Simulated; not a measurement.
The calculation used an electronic-structure code, DFT PBE, scalar-relativistic, plane waves, PAW. All cells share a 420 eV cutoff and Γ-centred k meshes spaced at most about 0.3 Å⁻¹ (about 0.25 or finer for metals, 2π included). No spin polarisation.

All energies are static (0 K, no zero-point motion).

Compare these two cells of SnC2, each relaxed at this level.

1.

```yaml
crystal:
  lattice:
    - [4.33270, 0.00000, 0.00000]
    - [0.00000, 5.42966, 0.00000]
    - [0.00000, 0.00000, 3.44779]
  atoms:
    - { symbol: Sn, position: [0.50000, 0.50000, 0.50000] }
    - { symbol: Sn, position: [0.00000, 0.00000, 0.00000] }
    - { symbol: C, position: [0.37955, 0.92504, 0.50000] }
    - { symbol: C, position: [0.87955, 0.57496, 0.00000] }
    - { symbol: C, position: [0.62045, 0.07496, 0.50000] }
    - { symbol: C, position: [0.12045, 0.42504, 0.00000] }
```

2.

```yaml
crystal:
  lattice:
    - [2.68296, 0.00000, 0.00000]
    - [-1.34148, 2.32351, 0.00000]
    - [0.00000, 0.00000, 9.28156]
  atoms:
    - { symbol: Sn, position: [0.00000, 0.00000, 0.00000] }
    - { symbol: C, position: [0.33333, 0.66667, 0.50000] }
    - { symbol: C, position: [0.66667, 0.33333, 0.50000] }
```

**Question.** Which form is favoured at zero pressure, and by what margin per atom?

**Answer.** Cell 2 is lower, by 163 meV/atom. Cell 1 has the marcasite type, space group Pnnm (No. 58), 13.5 Å³/atom and no gap on its mesh; cell 2 has space group P6/mmm (No. 191), 19.3 Å³/atom and no gap. Counting C atoms around Sn (those within 1.25 times the shortest such distance or 1.15 times the sum of covalent radii, 1.27 where that leaves under three; a plus sign parts nearer from farther groups; the shortest distance is added where it exceeds 1.18 times the sum of covalent radii), cell 1 has Sn 6 and cell 2 has Sn 12+12 from 4.9 Å. Cell 1 holds C–C pairs (shortest 1.32 Å); cell 2 holds C–C nets (shortest 1.55 Å). Even the lower one lies +0.87 eV/atom against the reference forms of the elements (uncorrected), so neither is stable at this level. In cell 1, around Sn lie 6 C at 2.37–2.42 Å; C is surrounded by 1 C at 1.32 Å and 3 Sn at 2.37–2.42 Å. In cell 2, Sn has 6 Sn at 2.68 Å; C is surrounded by 3 C at 1.55 Å. Both come from invented guesses. The lowest form computed isn't among them: it has space group P1 (No. 1), 20.5 Å³/atom and lies 0.79 eV/atom below the best shown.

No dispersion correction is applied, so the spacing and binding between layers, chains or molecules are poorly described (P6/mmm), and this can change margins and order among such cells. Cells relaxed within their symmetry can be saddle points. Some candidate types were left out of the draw beforehand, so a known form may be missing.
